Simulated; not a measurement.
What a trial cell of Li2Rh3 relaxes into

Computed with DFT PBE, scalar-relativistic, plane waves, PAW. Cutoff 420 eV, Gaussian smearing, Γ-centred meshes. Cell and atoms relax first on a coarse mesh, the cell is then made exact in the group found at 0.06 to 0.08 Å, and last on a converged mesh; the steps can't lower the symmetry of their start. No spin polarisation.

The guess for Li2Rh3 was made by a generator: species swapped into a database cell of Nb3Au2 (I4/mmm, No. 139), with Rh on the Nb sites and Li on the Au sites. The dimensions are guesses.

```xyz
5
Lattice="-1.5087 1.5087 6.7757 1.5087 -1.5087 6.7757 1.5087 1.5087 -6.7757" Properties=species:S:1:pos:R:3 pbc="T T T"
Li    0.0000    0.0000    2.7103
Li    0.0000    0.0000   10.8411
Rh    0.0000    0.0000    5.4205
Rh    0.0000    0.0000    8.1308
Rh    0.0000    0.0000    0.0000
```

The zero of energy is the elements' standard structures at the same level; no fitted shifts are applied.

Q: What does it relax into?

A: The symmetry stays I4/mmm (No. 139). The volume per atom grows by 16.1 %, from 12.3 to 14.3 Å³. The shortest distance goes from 2.53 Å (Li–Rh, Li–Li and Rh–Rh) to 2.63 Å (Li–Rh). The ratio c/a of the conventional cell changes by a factor of 1.55. Conventional cell: a = 2.742 Å, c = 19.049 Å. Li is surrounded by 4 Rh at 2.63 Å, 4 Li at 2.74 Å and 4 Li at 3.01 Å; around Rh on a site of symmetry 4mm lie 4 Li at 2.63 Å and 8 Rh at 2.67–2.74 Å; around Rh on a site of symmetry 4/mmm lie 12 Rh at 2.67–2.74 Å.

```cif
data_structure
_symmetry_space_group_name_H-M 'P 1'
_symmetry_Int_Tables_number 1
_cell_length_a 9.7199
_cell_length_b 9.7199
_cell_length_c 9.7199
_cell_angle_alpha 163.783
_cell_angle_beta 163.783
_cell_angle_gamma 23.012
_cell_volume 71.61
loop_
_atom_site_label
_atom_site_type_symbol
_atom_site_fract_x
_atom_site_fract_y
_atom_site_fract_z
_atom_site_occupancy
Li1 Li 0.18969 0.18969 0.00000 1
Li2 Li 0.81031 0.81031 0.00000 1
Rh1 Rh 0.40328 0.40328 0.00000 1
Rh2 Rh 0.59672 0.59672 0.00000 1
Rh3 Rh 0.00000 0.00000 0.00000 1
```

Q: Give its energy and gap.

A:

| Item | Value |
| --- | --- |
| Energy over the elements | −0.06 eV/atom |
| Gap on the 16×16×16 mesh of the 5-atom cell | 0 eV (a metal) |

A negative formation energy is needed for stability but isn't enough: competing phases decide.

The last run used Gaussian smearing of 0.10 eV. A later test with randomly moved atoms came back to the same energy, though modes that don't fit the test's cell weren't probed.

Wall time of the runs with 5 atoms in the input, where recorded: PBE single point, 35 s; PBE cell relaxation (2 runs), 76 s to 4.9 min each. They ran on one thread of Arm Neoverse V1. Launch command: `dft run input.yaml --threads 1 --pin off --max-ram 2560MiB --backend cpu --events-out ev --progress --plain --runs-dir out`. This isn't a like-for-like benchmark. The hosts were shared, and the program was a development build.
